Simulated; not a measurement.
The numbers come from plane-wave PAW DFT: PBE0, no spin polarisation, 420 eV, 2×2×2 Γ-centred k points, fermi-dirac occupations (width 0.1 eV). Nothing was relaxed.

Computed maps in the lattice plane spanned by a (left to right, 5.38 Å, 16 points from zero) and b (bottom to top, 5.38 Å, 16 points from zero), 90° apart, at height 0.000 along c. The fields are smooth PAW ones with compensation charges, not the true ones near nuclei.

Valence density. Digits on a logarithmic scale: 0 up to 0.03 e/Å³, each further digit a factor of 1.6, 9 from 1.3 e/Å³ up:
```
9996431000124699
9985432211234589
7655443322344556
4444544444445444
2234455566554433
1123456999654321
0012469999954320
0012469999964210
0023459999964210
1123456999654321
2334455665554432
4444544444445444
7655443223344556
9985432112234589
9996421000134699
9997421000124799
```

The cell is FeAgS2. Which atoms lie within 0.2 Å of this plane, and where (fractions of a and b)?

Ag at (0.00, 0.00), Fe at (0.50, 0.50). The whole cell:
```
CELL_PARAMETERS angstrom
0.00000 5.38322 0.00000
5.38322 0.00000 0.00000
2.69161 2.69161 -5.30268
ATOMIC_POSITIONS crystal
Ag 0.00000 0.00000 0.00000
Ag 0.75000 0.25000 0.50000
Fe 0.50000 0.50000 0.00000
Fe 0.25000 0.75000 0.50000
S 0.37500 0.38540 0.75000
S 0.61460 0.12500 0.25000
S 0.87500 0.86460 0.75000
S 0.13540 0.62500 0.25000
```

Origin: a known structure type with other elements, at an estimated volume, so it need not be a known compound. Caveats: no spin polarisation, so a magnetic state may lie lower; hybrid functional on a coarse k mesh; atoms or cell far from equilibrium.

Timing: the run behind this (8 atoms in its input) took 80 s of wall time on 2 threads (processor not recorded). The program was a development build.
